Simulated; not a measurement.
Relaxing ZrMn2

Method: DFT PBE, scalar-relativistic, plane waves, PAW. Cutoff 420 eV, Γ-centred k mesh, Gaussian smearing, no spin polarisation in the final step.

The start puts ZrMn2 on the cadmium chloride structure type (R-3m, No. 166), with Zr in place of Cd, Mn in place of Cl, at a guessed volume.

```
Zr Mn
1.0
     1.61363    0.93163    4.87357
    -1.61363    0.93163    4.87357
     0.00000   -1.86326    4.87357
Zr Mn
1 2
Cartesian
  0.0000 0.0000 0.0000
  0.0000 0.0000 10.9655
  0.0000 0.0000 3.6552
```

Steps on the 6×6×6 mesh (3 atoms). 11 of 11 steps are shown, and the free energy counts from the last. Trial steps that were taken back and renewals of the plane-wave basis can be among the rows.

| step | ΔF (meV/atom) | V (Å³/atom) | P (GPa) | largest force component (eV/Å) |
| --- | --- | --- | --- | --- |
| 1 | 1768.9 | 14.65 | 49.83 | 6.777 |
| 2 | 846.4 | 15.51 | 22.64 | 4.470 |
| 3 | 361.1 | 15.93 | 9.09 | 1.957 |
| 4 | 149.4 | 16.13 | -3.42 | 1.332 |
| 5 | 26.6 | 15.31 | 7.78 | 0.477 |
| 6 | 23.7 | 15.76 | -0.51 | 0.849 |
| 7 | 7.6 | 16.20 | -1.02 | 0.069 |
| 8 | 3.3 | 15.99 | 0.86 | 0.029 |
| 9 | 1.1 | 16.19 | -0.38 | 0.015 |
| 10 | 0.7 | 16.18 | -0.03 | 0.003 |
| 11 | 0.0 | 16.18 | 0.02 | 0.002 |

A final relaxation ran on a 18×18×18 mesh. The relaxed crystal, R-3m (No. 166):

Space group R-3m:H (No. 166). a = 3.284 Å, b = 3.284 Å, c = 15.595 Å, α = 90.00°, β = 90.00°, γ = 120.00°
```
atom site symmetry x y z
  Zr    3a       -3m  0.0000  0.0000  0.0000
  Mn    6c        3m  0.0000  0.0000  0.8012
```

```json
{
  "Volume per atom": "16.18 Å³",
  "Density": "6.88 g/cm³",
  "Energy over the elements": "0.39 eV/atom",
  "Gap on the 18×18×18 mesh": "0 eV (a metal)"
}
```

Energies over the elements count from the elements' standard structures at the same level, with no empirical corrections.

The final run used a 18×18×18 mesh on its 3-atom cell and 0.10 eV smearing. The k mesh leaves about 4 meV/atom of noise in metals.

A structure relaxed within its symmetry needn't be a true minimum.

Cost: 3 runs of about 4.3 core-minutes in all, on Arm Neoverse V2 (shared hosts).